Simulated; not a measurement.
## Energy ranking of TiSi₄Ir structures

Level of theory: DFT PBE, scalar-relativistic, plane waves, PAW. Settings: cutoff 420 eV, Γ-centred meshes spaced at most about 0.3 Å⁻¹, and about 0.25 Å⁻¹ or finer for metals (2π included), Gaussian smearing. Spin is collinear in cells that carry moments; the others ran without spin or lost their moments.

The zero of energy is the elements' standard structures at the same level; no fitted shifts are applied.

These are static total energies at zero pressure. Only the structures computed here compete, so a lower one can exist. These runs have no spin–orbit coupling, which can matter for Ir. Another magnetic order may lie lower.

Invented guesses were relaxed alike, and ends that match in structure, energy and magnetic state were merged. ΔE counts from the first row. Coordination counts Si atoms around Ir and Ti (those within 1.25 times the shortest such distance or 1.15 times the sum of covalent radii; a plus sign parts nearer from farther groups; the shortest distance is added where it is long for a bond). The ends were matched against large subsets of the Crystallography Open Database and the Materials Project, so a missing match doesn't prove that a structure is unreported.

```tsv
#	reached from	type and space group	atoms	Å³/atom	coordination	ΔE (meV/atom)	gap on mesh (eV)	moments	in databases
1	random cell	P4/mmm (No. 123)	6	15.8	Ti 8, Ir 8	0	0.00	none	no match
2	TaVH4 type (R-3m)	R-3m (No. 166)	6	15.9	Ti 8, Ir 8	12	0.00	none	no match
3	RbFeF4 type (P4/mmm)	P4/mmm (No. 123)	6	24.0	Ti 6, Ir 8+8 from 3.4 Å	1887	0.00	parallel, 1.5 μB	no match
```

The lowest: Space group P4/mmm (No. 123), tetragonal, a = 3.613 Å, c = 7.274 Å. Ti is surrounded by 8 Si at 2.63 Å; Si is surrounded by 2 Ir at 2.49 Å, 4 Si at 2.55 Å and 2 Ti at 2.63 Å; around Ir lie 8 Si at 2.49 Å. Its energy over the elements is −0.40 eV/atom. It lies below the elements, which doesn't yet make it stable against other compounds or structures. An observed structure of this formula, if there is one, may be missing.

```cif
data_structure
_symmetry_space_group_name_H-M 'P 1'
_symmetry_Int_Tables_number 1
_cell_length_a 3.6126
_cell_length_b 3.6126
_cell_length_c 7.2741
_cell_angle_alpha 90.000
_cell_angle_beta 90.000
_cell_angle_gamma 90.000
_cell_volume 94.93
loop_
_atom_site_label
_atom_site_type_symbol
_atom_site_fract_x
_atom_site_fract_y
_atom_site_fract_z
_atom_site_occupancy
Ti1 Ti 0.50000 0.50000 0.50000 1
Si1 Si 0.00000 0.50000 0.76373 1
Si2 Si 0.50000 0.00000 0.76373 1
Si3 Si 0.00000 0.50000 0.23627 1
Si4 Si 0.50000 0.00000 0.23627 1
Ir1 Ir 0.00000 0.00000 0.00000 1
```

The second: Space group R-3m (No. 166), trigonal, a = 3.736 Å, c = 23.727 Å. Around Ti lie 8 Si at 2.62–2.71 Å; Si on its first site is surrounded by 1 Ir at 2.46 Å, 3 Si at 2.48 Å and 3 Ti at 2.62 Å; Si on its second site has 3 Si at 2.48 Å, 3 Ir at 2.49 Å and 1 Ti at 2.71 Å; Ir has 8 Si at 2.46–2.49 Å. Counting Si atoms around Ir and Ti, the first and the second both have Ti 8, Ir 8. The second holds Si–Si nets (shortest 2.48 Å); in the first the shortest Si–Si distance is 2.55 Å, near bonding range too. Cells relaxed within their symmetry can be saddle points.

```
Ti Si Ir
1.0
     1.86810    1.07855    7.90890
    -1.86810    1.07855    7.90890
     0.00000   -2.15710    7.90890
Ti Si Ir
1 4 1
Cartesian
  0.0000 0.0000 0.0000
  0.0000 0.0000 14.3256
  0.0000 0.0000 2.7128
  0.0000 0.0000 21.0139
  0.0000 0.0000 9.4011
  0.0000 0.0000 11.8634
```

Some structure types and database cells were kept out of the candidates from the start, so a known form may be missing.
